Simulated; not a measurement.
# CdTe: a short molecular-dynamics run

A trajectory of CdTe, a defect cell with 8 atoms that was not relaxed first: 20 steps of 0.5 fs at constant energy, with velocities drawn for 1200 K.

All numbers below are computed with an electronic-structure code (DFT PBE, plane waves, PAW, scalar-relativistic, no spin polarisation).

## Step 1: The system as given

The cell holds 8 atoms (Cd4Te4): a = 6.473 Å, b = 6.424 Å, c = 7.850 Å, α = 65.69°, β = 114.39°, γ = 90.68°.

Coordinates:

```xyz
8
Lattice="-6.4733 0.0164 -0.0381 0.0381 -0.0093 6.4236 3.2393 6.3841 3.2216" Properties=species:S:1:pos:R:3 pbc="T T T"
Cd    0.0429    0.0374    6.3951
Cd    0.0420    6.3756    6.3988
Te   -3.1545    3.2133    6.4324
Cd   -0.0700    3.1978    3.1825
Cd   -4.7453    1.6537    1.5160
Te   -1.6615    1.6072    4.8737
Te   -1.4024    4.7650    8.0889
Te    1.6476    4.7938    4.8558
```

## Step 2: Molecular dynamics

input.yaml reads:

```yaml
crystal:
  lattice:
    - [-6.473268, 0.016376, -0.038097]
    - [0.038097, -0.009294, 6.423596]
    - [3.239307, 6.384135, 3.221553]
  atoms:
    - { symbol: Cd, position: [0.002858, 0.991918, 0.007301] }
    - { symbol: Cd, position: [0.495917, 0.498505, 0.998109] }
    - { symbol: Te, position: [0.743211, 0.753748, 0.502523] }
    - { symbol: Cd, position: [0.262768, 0.245943, 0.500586] }
    - { symbol: Cd, position: [0.86232, 0.11223, 0.256984] }
    - { symbol: Te, position: [0.386361, 0.634781, 0.251687] }
    - { symbol: Te, position: [0.595251, 0.888576, 0.746148] }
    - { symbol: Te, position: [0.123594, 0.379965, 0.75113] }
kpoints:
  mp_grid: { grid: [3, 3, 3], shift: [0.5, 0.5, 0.5] }
magnetization:
  spin_polarized: false
scf:
  occupations: { method: fermi_dirac, width: 0.1 }
hamiltonian:
  pseudopotentials: { kind: paw }
  xc: pbe
basis:
  ecutwfc: 420
md:
  timestep: 0.5
  n_steps: 20
  ensemble: nve
  temperature: 1200.0
  initial_velocities: maxwell_boltzmann
  seed: 50846
```

Run with:

```bash
> dft run input.yaml --threads 2 --pin off --max-ram 2560MiB --backend cpu --events-out ev --progress --plain --runs-dir out
```

**Question.** What will these runs give? Wanted: temperature, first and last step; temperature, second half; potential energy, second half; largest change of the total energy; mean square displacement, second half.

The runs gave:

| quantity | value |
| --- | --- |
| length | 20 steps of 0.5 fs |
| temperature, first and last step | 1200 and 1133 K |
| temperature, second half | mean 1150 K, from 1133 to 1167 K |
| potential energy, second half | +6 meV/atom from the start |
| largest change of the total energy | 0.00 meV/atom |
| mean square displacement, second half | Te 0.002, Cd 0.001 Å² |

In words: The temperature starts at 1200 K and averages 1150 K in the second half, where it still falls, from 1167 to 1133 K. The total energy strays from its start by at most 0.00 meV/atom, under 0.1 % of the mean kinetic energy, which is good for a step of 0.5 fs. The farthest move is 0.06 Å, against a mean nearest distance of 2.7 Å at the start: no atom has changed site so far. Settings off the usual here: kpoints.mp_grid.shift. A run of 10 fs with 8 atoms shows the motion but fixes no equilibrium value.

Timing: the run behind this (8 atoms in its input) took 3.5 min of wall time on 2 threads of AMD EPYC 7R43 (Zen 3), with a peak memory of 0.88 GiB. The host was shared, and the program was a development build.
